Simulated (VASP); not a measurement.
## Lattice of HfO2, functional by functional

Which functional gives which lattice for HfO2? The starting structure is a measured crystal structure from the Crystallography Open Database. The first relaxation on each setting starts from this cell expanded by 3 % in volume.

Method: Kohn-Sham DFT with plane waves and PAW; PBEsol, LDA, PBE, PBEsol + D3(BJ), r2SCAN and r2SCAN + rVV10, in VASP 6.6.1.

### Step 1. The structure

It takes space group P2_1/c (No. 14, monoclinic). Conventional cell: a = 5.116 Å, b = 5.172 Å, c = 5.295 Å, α = 90.00°, β = 99.18°, γ = 90.00°. Nearest to Hf lie 7 O at 2.03 to 2.25 Å. O has 4 Hf at 2.16 to 2.25 Å nearest. Nearest to O lie 3 Hf at 2.03 to 2.17 Å. Farther neighbours and most contacts between anions are not listed.

Structure file:

```xyz
12
Lattice="5.1156 0.0000 0.0000 0.0000 5.1722 0.0000 -0.8447 0.0000 5.2270" Properties=species:S:1:pos:R:3 pbc="T T T"
Hf    0.8135    2.3730    3.6997
Hf    3.0350    4.9591    4.1408
Hf    3.4574    2.7992    1.5273
Hf    1.2359    0.2131    1.0862
O     1.4470    3.8895    5.1643
O     2.4015    1.3034    2.6762
O     2.8239    1.2827    0.0627
O     1.8693    3.8688    2.5508
O    -0.3294    0.7965    4.3489
O     4.1779    3.3826    3.4916
O     4.6002    4.3757    0.8781
O     0.0930    1.7896    1.7354
```

### Step 2. Relaxation with PBEsol

PBEsol restores the gradient expansion of exchange and is tuned for the cells of solids. This run starts from the cell of an earlier relaxation, which isn't shown; the restart sets up the plane waves anew.

Input file INCAR:

```
SYSTEM = HfO2
PREC = Accurate
ENCUT = 520
EDIFF = 1E-06
NELM = 100
ISMEAR = 0
SIGMA = 0.03
LREAL = .FALSE.
ALGO = Normal
GGA = PS
NBANDS = 56
LASPH = .TRUE.
LORBIT = 11
LWAVE = .FALSE.
LCHARG = .FALSE.
KPAR = 8
NCORE = 2
IBRION = 2
NSW = 50
ISIF = 3
EDIFFG = -0.006
```

Input file POSCAR:

```
HfO2
1.0
    5.0767999776      0.0000000000     -0.0188476181
    0.0000000000      5.1572993179      0.0000000000
   -0.8575236136      0.0000000000      5.1743522081
Hf O
4 8
Direct
    0.2772579051      0.4573220550      0.7077287221
    0.7227420949      0.9573220550      0.7922712779
    0.7227420949      0.5426779450      0.2922712779
    0.2772579051      0.0426779450      0.2077287221
    0.4470868105      0.7417644687      0.9806604738
    0.5529131895      0.2417644687      0.5193395262
    0.5529131895      0.2582355313      0.0193395262
    0.4470868105      0.7582355313      0.4806604738
    0.0713993668      0.1623944578      0.8404625132
    0.9286006332      0.6623944578      0.6595374868
    0.9286006332      0.8376055422      0.1595374868
    0.0713993668      0.3376055422      0.3404625132
```

Input file KPOINTS:

```
Automatic mesh
0
Gamma
4 4 4
0 0 0
```

PAW data sets: Hf_pv and O (PBE family, release 64).

Command:

```sh
$ mpirun -np 16 vasp_std
```

Output:

```text
[banner, memory and clock lines left out]
running   16 mpi-ranks, on    1 nodes
 distrk:  each k-point on    2 cores,    8 groups
 distr:  one band on    2 cores,    1 groups

 POSCAR found type information on POSCAR HfO
 POSCAR found :  2 types and      12 ions
|                                                                             |
|               ----> ADVICE to this user running VASP <----                  |
|                                                                             |
|     You enforced a specific xc type in the INCAR file but a different       |
|     [... a line on the potential file left out ...]
|     I HOPE YOU KNOW WHAT YOU ARE DOING!                                     |
|                                                                             |

 LDA part: xc-table for (Slater+PW92), standard interpolation
 POSCAR, INCAR and KPOINTS ok, starting setup
 FFT: planning ... GRIDC
 FFT: planning ... GRID_SOFT
 FFT: planning ... GRID
 WAVECAR not read
 entering main loop
       N       E                     dE             d eps       ncg     rms          rms(c)
DAV:   1     0.566935211378E+03    0.56694E+03   -0.50439E+04  3360   0.158E+03
DAV:   2    -0.111460457627E+03   -0.67840E+03   -0.65715E+03  4224   0.407E+02
DAV:   3    -0.146393267994E+03   -0.34933E+02   -0.34783E+02  3920   0.842E+01
DAV:   4    -0.146863623351E+03   -0.47036E+00   -0.46946E+00  4248   0.106E+01
DAV:   5    -0.146870607094E+03   -0.69837E-02   -0.69817E-02  3992   0.122E+00    0.115E+02
DAV:   6    -0.127828269512E+03    0.19042E+02   -0.97452E+01  3776   0.395E+01    0.939E+01
DAV:   7    -0.127453501876E+03    0.37477E+00   -0.53693E+00  4112   0.113E+01    0.497E+01
DAV:   8    -0.127415464450E+03    0.38037E-01   -0.37292E-01  3936   0.334E+00    0.884E+00
DAV:   9    -0.127382859371E+03    0.32605E-01   -0.14031E-01  3816   0.194E+00    0.437E+00
DAV:  10    -0.127381083708E+03    0.17757E-02   -0.14194E-02  4184   0.575E-01    0.436E-01
DAV:  11    -0.127381129241E+03   -0.45534E-04   -0.15756E-03  4064   0.217E-01    0.273E-01
DAV:  12    -0.127381230234E+03   -0.10099E-03   -0.39358E-04  3888   0.960E-02    0.247E-01
DAV:  13    -0.127381207697E+03    0.22537E-04   -0.11979E-04  3960   0.475E-02    0.483E-02
DAV:  14    -0.127381209132E+03   -0.14348E-05   -0.14134E-05  4384   0.191E-02    0.375E-02
DAV:  15    -0.127381210051E+03   -0.91894E-06   -0.17557E-06  2680   0.645E-03
   1 F= -.12738121E+03 E0= -.12738121E+03  d E =-.127381E+03
 curvature:   0.00 expect dE= 0.000E+00 dE for cont linesearch  0.000E+00
 trial: gam= 0.00000 g(F)=  0.109E-04 g(S)=  0.800E-05 ort = 0.000E+00 (trialstep = 0.100E+01)
 search vector abs. value=  0.189E-04
 reached required accuracy - stopping structural energy minimisation
```

Run time: 25 s. Hardware: 16 MPI ranks of Intel Xeon Platinum 8259CL at 2.50GHz (Skylake/Cascade Lake), shared host; peak memory 3.9 GiB; 5.4 min of CPU time.

Lines that name or quote the potential files are left out of all logs, and their timing lines are given in words.

OUTCAR, selected parts (step 2):

```text
ion  position               nearest neighbor table
   1  0.277  0.457  0.708-   9 2.03  10 2.04  12 2.12   5 2.13   6 2.15   8 2.22   7 2.22   3 3.29
                             4 3.38   4 3.38   2 3.41   2 3.41   3 3.42   3 3.52
   2  0.723  0.957  0.792-  10 2.03   9 2.04  11 2.12   6 2.13   5 2.15   7 2.22   8 2.22   4 3.29
                             3 3.38   3 3.38   1 3.41   1 3.41   4 3.42   4 3.52
   3  0.723  0.543  0.292-  11 2.03  12 2.04  10 2.12   7 2.13   8 2.15   6 2.22   5 2.22   1 3.29
                             2 3.38   2 3.38   4 3.41   4 3.41   1 3.42   1 3.52
   4  0.277  0.043  0.208-  12 2.03  11 2.04   9 2.12   8 2.13   7 2.15   5 2.22   6 2.22   2 3.29
                             1 3.38   1 3.38   3 3.41   3 3.41   2 3.42   2 3.52
   5  0.447  0.742  0.981-   1 2.13   2 2.15   4 2.22   3 2.22
   6  0.553  0.242  0.519-   2 2.13   1 2.15   3 2.22   4 2.22
   7  0.553  0.258  0.019-   3 2.13   4 2.15   2 2.22   1 2.22
   8  0.447  0.758  0.481-   4 2.13   3 2.15   1 2.22   2 2.22
   9  0.071  0.162  0.840-   1 2.03   2 2.04   4 2.12
  10  0.929  0.662  0.660-   2 2.03   1 2.04   3 2.12
  11  0.929  0.838  0.160-   3 2.03   4 2.04   2 2.12
  12  0.071  0.338  0.340-   4 2.03   3 2.04   1 2.12

  LATTYP: Found a simple monoclinic cell.
 ALAT       =     5.0768349634
 B/A-ratio  =     1.0158493146
 C/A-ratio  =     1.0331097677
 COS(beta)  =    -0.1671571826

 Subroutine GETGRP returns: Found  4 space group operations
 (whereof  2 operations were pure point group operations)

The static configuration has the point symmetry S_2 .
 The point group associated with its full space group is C_2h.

 Found     30 irreducible k-points:

   k-points           NKPTS =     30   k-points in BZ     NKDIM =     30   number of bands    NBANDS=     56

   dimension x,y,z NGX =    40 NGY =   40 NGZ =   40
   dimension x,y,z NGXF=    80 NGYF=   80 NGZF=   80

   ENCUT  =  520.0 eV  38.22 Ry    6.18 a.u.   9.44  9.59  9.75*2*pi/ulx,y,z

   NELECT =      88.0000    total number of electrons

 k-points in reciprocal lattice and weights: Automatic mesh
   0.00000000  0.00000000  0.00000000       0.016
   0.25000000  0.00000000  0.00000000       0.031
   0.50000000  0.00000000  0.00000000       0.016
   0.00000000  0.25000000  0.00000000       0.031
   0.25000000  0.25000000  0.00000000       0.062
   0.50000000  0.25000000  0.00000000       0.031
   0.00000000  0.50000000  0.00000000       0.016
   0.25000000  0.50000000  0.00000000       0.031
   0.50000000  0.50000000  0.00000000       0.016
[...]
0.25000000  0.50000000  0.50000000       0.031
   0.50000000  0.50000000  0.50000000       0.016

 average (electrostatic) potential at core
       1 -37.2772       2 -37.2772       3 -37.2772       4 -37.2772       5 -70.5613
       6 -70.5613       7 -70.5613       8 -70.5613       9 -70.1091      10 -70.1091
      11 -70.1091      12 -70.1091

 E-fermi :   3.2544

 k-point     1 :       0.0000    0.0000    0.0000
  band No.  band energies     occupation
    ...
     40       2.0765      2.00000
     41       2.4952      2.00000
     42       2.5862      2.00000
     43       2.9202      2.00000
     44       3.1257      2.00000
     45       7.5675      0.00000
     46       8.2209      0.00000
     47       8.3204      0.00000
     48       8.6327      0.00000
     49       8.8349      0.00000
    ...

 k-point     2 :       0.2500    0.0000    0.0000
  band No.  band energies     occupation
    ...
     40       2.1595      2.00000
     41       2.3887      2.00000
     42       2.5225      2.00000
     43       2.5848      2.00000
     44       3.0776      2.00000
     45       7.4744      0.00000
     46       7.8894      0.00000
     47       8.3034      0.00000
     48       8.4701      0.00000
     49       9.0123      0.00000
    ...

 k-point     3 :       0.5000    0.0000    0.0000
  band No.  band energies     occupation
    ...
     40       2.1590      2.00000
     41       2.3672      2.00000
     42       2.4852      2.00000
     43       2.6851      2.00000
     44       3.0283      2.00000
     45       7.0864      0.00000
     46       8.2200      0.00000
     47       8.3600      0.00000
     48       8.3811      0.00000
     49       8.9671      0.00000
    ...

  Total        0.0284098      0.0021994      0.0224865      0.0000000      0.0000000     -0.0183483
  in kB        0.3361840      0.0260258      0.2660914      0.0000000      0.0000000     -0.2171227
  external PRESSURE =       0.2094337 kB  Pullay stress =       0.0000000 kB

  energy-cutoff  :      520.00
  volume of cell :      135.39
      direct lattice vectors                 reciprocal lattice vectors
     5.076799978  0.000000000 -0.018847618     0.197095737  0.000000000  0.032663847
     0.000000000  5.157299318  0.000000000     0.000000000  0.193899935  0.000000000
    -0.857523614  0.000000000  5.174352208     0.000717923  0.000000000  0.193379885

 POSITION                                       TOTAL-FORCE (eV/Angst)
 -----------------------------------------------------------------------------------
      0.80069      2.35855      3.65681         0.004984     -0.001005     -0.001382
      2.98983      4.93720      4.08587        -0.004984     -0.001005      0.001382
      3.41859      2.79875      1.49869        -0.004984      0.001005      0.001382
      1.22945      0.22010      1.06964         0.004984      0.001005     -0.001382
      1.42883      3.82550      5.06586        -0.002824      0.000955      0.000866
      2.36168      1.24685      2.67682         0.002824      0.000955     -0.000866
      2.79045      1.33180      0.08965         0.002824     -0.000955     -0.000866
      1.85759      3.91045      2.47868        -0.002824     -0.000955      0.000866
     -0.35824      0.83752      4.34750        -0.001746     -0.003539      0.001832
      4.14875      3.41617      3.39518         0.001746     -0.003539     -0.001832
      4.57751      4.31978      0.80800         0.001746      0.003539     -0.001832
      0.07053      1.74113      1.76033        -0.001746      0.003539      0.001832
 -----------------------------------------------------------------------------------
    total drift:                                0.000000     -0.000000      0.000000

  FREE ENERGIE OF THE ION-ELECTRON SYSTEM (eV)
  ---------------------------------------------------
  free  energy   TOTEN  =      -127.3812100509 eV

  energy  without entropy=     -127.3812100509  energy(sigma->0) =     -127.38121005

 reached required accuracy - stopping structural energy minimisation

 total charge
# of ion       s       p       d       tot
------------------------------------------
    1        0.323   6.667   1.529   8.518
    2        0.323   6.667   1.529   8.518
    3        0.323   6.667   1.529   8.518
    4        0.323   6.667   1.529   8.518
    5        1.553   3.536   0.000   5.089
    6        1.553   3.536   0.000   5.089
    7        1.553   3.536   0.000   5.089
    8        1.553   3.536   0.000   5.089
    9        1.559   3.542   0.000   5.101
   10        1.559   3.542   0.000   5.101
   11        1.559   3.542   0.000   5.101
   12        1.559   3.542   0.000   5.101
--------------------------------------------------
tot         13.739  54.978   6.114  74.832

[... 3 further parts left out ...]
```

CONTCAR:

```
HfO2
   1.00000000000000
     5.0767999776000003    0.0000000000000000   -0.0188476181000000
     0.0000000000000000    5.1572993178999997    0.0000000000000000
    -0.8575236136000000    0.0000000000000000    5.1743522081000002
  Hf              O
     4     8
Direct
     0.2772579051000008    0.4573220549999988    0.7077287221000006
     0.7227420948999992    0.9573220549999988    0.7922712778999994
     0.7227420948999992    0.5426779450000012    0.2922712778999994
     0.2772579051000008    0.0426779450000012    0.2077287221000006
     0.4470868104999965    0.7417644686999978    0.9806604738000004
     0.5529131895000035    0.2417644686999978    0.5193395261999996
     0.5529131895000035    0.2582355313000022    0.0193395261999996
     0.4470868104999965    0.7582355313000022    0.4806604738000004
     0.0713993668000015    0.1623944577999978    0.8404625132000021
     0.9286006331999985    0.6623944577999978    0.6595374867999979
     0.9286006331999985    0.8376055422000022    0.1595374867999979
     0.0713993668000015    0.3376055422000022    0.3404625132000021
```

The PAW data sets were made with PBE, which is usual practice but a small mismatch for other functionals. The run keeps the 4 symmetry operations of its start, so it cannot find a distortion of lower symmetry.

With PBEsol the relaxed cell holds 11.283 Å³ an atom, -2.10 % against the measured cell, with a = 5.077 Å, b = 5.157 Å and c = 5.245 Å. Pressures at 0.985 and 1.015 times this volume, from two more relaxations that aren't shown, give a bulk modulus of 188.1 GPa.

### Step 3. Relaxation with LDA

LDA, the lowest rung, knows the local density alone. This run starts from the cell of an earlier relaxation, which isn't shown; the restart sets up the plane waves anew.

INCAR: that of step 2 with these lines changed.

```diff
@@ -9,3 +9,3 @@
 ALGO = Normal
-GGA = PS
+GGA = CA
 NBANDS = 56
```

Input file POSCAR:

```
HfO2
1.0
    5.0331396823      0.0000000000     -0.0166327781
    0.0000000000      5.1255333507      0.0000000000
   -0.8480976707      0.0000000000      5.1238536744
Hf O
4 8
Direct
    0.2778981538      0.4574762163      0.7078901516
    0.7221018462      0.9574762163      0.7921098484
    0.7221018462      0.5425237837      0.2921098484
    0.2778981538      0.0425237837      0.2078901516
    0.4462814587      0.7413899520      0.9819953822
    0.5537185413      0.2413899520      0.5180046178
    0.5537185413      0.2586100480      0.0180046178
    0.4462814587      0.7586100480      0.4819953822
    0.0731613286      0.1585916133      0.8371018923
    0.9268386714      0.6585916133      0.6628981077
    0.9268386714      0.8414083867      0.1628981077
    0.0731613286      0.3414083867      0.3371018923
```

KPOINTS is that of step 2.

The projector-augmented-wave data sets are Hf_pv and O (LDA family, release 64).

Command:

```sh
$ mpirun -np 16 vasp_std
```

Output:

```text
[banner, memory and clock lines left out]
running   16 mpi-ranks, on    1 nodes
[...]
LDA part: xc-table for (Slater(with rela. corr.)+CA(PZ))
 , standard interpolation
 POSCAR, INCAR and KPOINTS ok, starting setup
[...]
entering main loop
       N       E                     dE             d eps       ncg     rms          rms(c)
DAV:   1     0.551626643176E+03    0.55163E+03   -0.50383E+04  3360   0.158E+03
DAV:   2    -0.120089505207E+03   -0.67172E+03   -0.65144E+03  4248   0.408E+02
DAV:   3    -0.153448496940E+03   -0.33359E+02   -0.33223E+02  3944   0.828E+01
DAV:   4    -0.153870760614E+03   -0.42226E+00   -0.42161E+00  4208   0.101E+01
[...]
DAV:  13    -0.132971917022E+03    0.24208E-04   -0.12940E-04  3840   0.497E-02    0.179E-02
DAV:  14    -0.132971916686E+03    0.33650E-06   -0.12821E-05  4208   0.177E-02    0.382E-02
DAV:  15    -0.132971916741E+03   -0.55128E-07   -0.13761E-06  2408   0.559E-03
   1 F= -.13297192E+03 E0= -.13297192E+03  d E =-.132972E+03
[...]
DAV:   2    -0.132971947865E+03    0.18899E-03   -0.94385E-04  3824   0.132E-01    0.742E-02
DAV:   3    -0.132971916251E+03    0.31614E-04   -0.39114E-05  3768   0.345E-02    0.415E-02
DAV:   4    -0.132971908971E+03    0.72802E-05   -0.23616E-05  3912   0.232E-02    0.370E-02
DAV:   5    -0.132971909134E+03   -0.16379E-06   -0.13967E-06  2680   0.510E-03
   2 F= -.13297191E+03 E0= -.13297191E+03  d E =0.760681E-05
 trial-energy change:    0.000008  1 .order    0.000006   -0.000050    0.000062
 step:   0.4441(harm=  0.4441)  dis= 0.00006  next Energy=  -132.971928 (dE=-0.111E-04)
[...]
N       E                     dE             d eps       ncg     rms          rms(c)
DAV:   1    -0.132971988159E+03   -0.79189E-04   -0.20954E-03  3560   0.238E-01    0.147E-01
DAV:   2    -0.132971938850E+03    0.49309E-04   -0.25122E-04  3800   0.689E-02    0.360E-02
DAV:   3    -0.132971930614E+03    0.82359E-05   -0.92047E-06  3728   0.170E-02    0.175E-02
DAV:   4    -0.132971928400E+03    0.22141E-05   -0.67571E-06  3856   0.125E-02    0.171E-02
DAV:   5    -0.132971928439E+03   -0.38737E-07   -0.41607E-07  2136   0.286E-03
   3 F= -.13297193E+03 E0= -.13297193E+03  d E =-.116979E-04
[...]
reached required accuracy - stopping structural energy minimisation
```

Elapsed: 35 s, on 16 MPI ranks; peak memory 3.9 GiB.

OUTCAR, selected parts (step 3):

```text
  Total       -0.0207445     -0.0264646     -0.0028271      0.0000000      0.0000000     -0.0046204
  in kB       -0.2514994     -0.3208487     -0.0342755      0.0000000      0.0000000     -0.0560167
  external PRESSURE =      -0.2022079 kB  Pullay stress =       0.0000000 kB

 POSITION                                       TOTAL-FORCE (eV/Angst)
 -----------------------------------------------------------------------------------
      0.79843      2.34498      3.62307        -0.001935     -0.001031      0.000120
      2.96296      4.90795      4.04722         0.001935     -0.001031     -0.000120
      3.38703      2.78096      1.48492         0.001935      0.001031     -0.000120
      1.22251      0.21799      1.06077        -0.001935      0.001031      0.000120
      1.41349      3.80038      5.02488        -0.000264      0.001573     -0.002084
      2.34790      1.23741      2.64541         0.000264      0.001573      0.002084
      2.77198      1.32556      0.08311         0.000264     -0.001573      0.002084
      1.83756      3.88852      2.46258        -0.000264     -0.001573     -0.002084
     -0.34172      0.81294      4.28862         0.000248      0.000581      0.002559
      4.10311      3.37591      3.38167        -0.000248      0.000581     -0.002559
      4.52719      4.31300      0.81937        -0.000248     -0.000581     -0.002559
      0.08236      1.75003      1.72632         0.000248     -0.000581      0.002559
 -----------------------------------------------------------------------------------
    total drift:                               -0.000000      0.000000      0.000000

  FREE ENERGIE OF THE ION-ELECTRON SYSTEM (eV)
  ---------------------------------------------------
  free  energy   TOTEN  =      -132.9719284391 eV

  energy  without entropy=     -132.9719284391  energy(sigma->0) =     -132.97192844

[... 2 parts as in an earlier step ...]

[... 2 further parts left out ...]
[key lines of the parts left out:]
E-fermi :   3.3702
```

With LDA the relaxed cell holds 11.013 Å³ an atom, -4.45 % against the measured cell, with a = 5.034 Å, b = 5.126 Å and c = 5.194 Å. That is -2.39 % from PBEsol. Pressures at 0.985 and 1.015 times this volume, from two more relaxations that aren't shown, give a bulk modulus of 196.7 GPa.

[end of part 1 of 3]

[Lines on the potential files, build, host, timing and source positions are cut from VASP's logs without a mark.]

[Logs are printed without paths, hosts, clocks, repeated set-up lines and the standing remarks that a program may print on its own settings, such as how far it seeks lower states.]

[Hosts, paths, dates, database ids (printed as entryN), source tags and the programs' standing remarks are cut or masked in the printed files.]
